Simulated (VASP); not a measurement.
# SiC: optimised effective potential

SiC, F-43m (no. 216), 2 atoms in the cell. HF, optimised effective potential; PAW potentials Si_GW, C_GW (PBE set).

## Input

INCAR.step1:
```
ENCUT    = 500            # plane-wave cutoff, eV
GGA      = PE             # functional
ISMEAR   = 0              # smearing method
LREAL    = F              # projectors in reciprocal space
LWAVE    = T              # write WAVECAR
PREC     = Normal         # precision mode
SIGMA    = 0.05           # smearing width, eV
```

INCAR.step2, as INCAR.step1 but for:
```
+ AEXX = 1.0
+ AGGAC = 0.0
+ ALDAC = 0.0
+ ALGO = Normal
+ EDIFF = 1E-5
+ EXXOEP = 1
+ LHFCALC = T
+ LVTOT = T
+ NBANDS = 16
+ NELM = 60
+ PRECFOCK = Normal
```

INCAR.step3, as INCAR.step2 but for:
```
- EXXOEP = 1
- LVTOT = T
- LWAVE = T
- NBANDS = 16
+ EXXOEP = 2
+ ICHARG = 4
+ LWAVE = F
+ NBANDS = 64
```

KPOINTS:
```
Automatic mesh
0
Gamma
  4 4 4
  0 0 0
```

POSCAR:
```
SiC
1.0
    0.0000000000      2.1790000000      2.1790000000
    2.1790000000      0.0000000000      2.1790000000
    2.1790000000      2.1790000000      0.0000000000
Si C
1 1
Direct
    0.0000000000      0.0000000000      0.0000000000
    0.7500000000      0.7500000000      0.7500000000
```

Commands (each step's output is kept before the next begins):
```
cat potpaw_PBE.64/Si_GW/POTCAR potpaw_PBE.64/C_GW/POTCAR > POTCAR
cp INCAR.step1 INCAR
mpirun -np 4 vasp_std > vasp.out
cp INCAR.step2 INCAR
mpirun -np 4 vasp_std > vasp.out
cp INCAR.step3 INCAR
mpirun -np 4 vasp_std > vasp.out
```

## Result

- Gap of the local potential (eV): 2.28
- PBE gap (eV): 1.31

VASP 6.6.1 took 586 s on 4 cores (Intel Xeon Platinum 8259CL @ 2.50GHz (Skylake/Cascade Lake)), a shared host.
